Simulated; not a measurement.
# From a trial cell to the properties of BaPtSb-type PaIrSi

Computed with an electronic-structure code (plane waves, PAW, 420 eV cutoff): PBEsol, scalar-relativistic, collinear spin, 8×8×10 k-mesh, Gaussian smearing of 0.05 eV; PAW files: the program's generated set soft_2.

The start was a prototype's sites filled with these elements, not a measured cell.

Starting cell:

```
Pa Ir Si
1.0
     4.02590    0.00000    0.00000
    -2.01295    3.48653    0.00000
     0.00000    0.00000    4.33572
Pa Ir Si
1 1 1
Direct
  0.00000 0.00000 0.00000
  0.66667 0.33333 0.50000
  0.33333 0.66667 0.50000
```

Starting moments (μB, in the order of the atoms): 2.0, 0.0, 0.0.

The first steps of the search for zero pressure:

```csv
run,level,k-mesh,kind,V (Å³/atom),P (GPa),gap on the mesh (eV)
1,PBEsol,6×6×4,fixed cell,20.29,-6.8,metal
2,PBEsol,6×6×4,"shape and atoms relaxed, volume fixed",20.29,-13.9,metal
```

(1) At which volume does PBEsol reach zero pressure?

Answer:

(1) 18.15 Å³/atom, about 10.5 % under the start.

The steps that followed:

```csv
run,level,k-mesh,kind,V (Å³/atom),P (GPa),E − E(final) (meV/atom),gap on the mesh (eV)
3,PBEsol,6×6×4,"shape and atoms relaxed, volume fixed",19.27,-8.0,–,metal
4,PBEsol,6×6×4,"shape and atoms relaxed, volume fixed",18.31,0.5,–,metal
5,PBEsol,8×8×10,"shape and atoms relaxed, volume fixed",18.31,-1.5,0.7,metal
6,PBEsol,8×8×10,"shape and atoms relaxed, volume fixed",18.13,0.2,0.0,metal
7,PBEsol,8×8×10,"shape and atoms relaxed, volume fixed",18.15,0.0,0.0,metal
```

The final structure (symmetry read at 0.01 Å). Symmetry: P-6m2, No. 187, hexagonal system. Conventional cell: a = 4.272 Å, b = 4.272 Å, c = 3.445 Å, α = 90.00°, β = 90.00°, γ = 120.00°. Around Pa (site symmetry -6m2) lie 6 Si at 3.01 Å and 6 Ir at 3.01 Å and 2 Pa at 3.45 Å. Around Ir (site symmetry -6m2) lie 3 Si at 2.47 Å. Si (site symmetry -6m2) has 3 Ir at 2.47 Å as nearest neighbours. (Shells end 15 % past the nearest neighbour.)

- At the final geometry the gap, band path included, is zero (metallic) and no site carries a moment.
- The equation of state gives B0 = 170 GPa and B0′ = 4.1.
- Against the elements' standard states, run alike and uncorrected, the formation energy is -0.93 eV/atom.
- The runs in the table took roughly 9 core-minutes.

Spin–orbit coupling, which matters for such heavy elements, is left out. The run wasn't fully tested for a lower electronic state. The starting moments died out; a magnetic state reached from other starts isn't excluded.
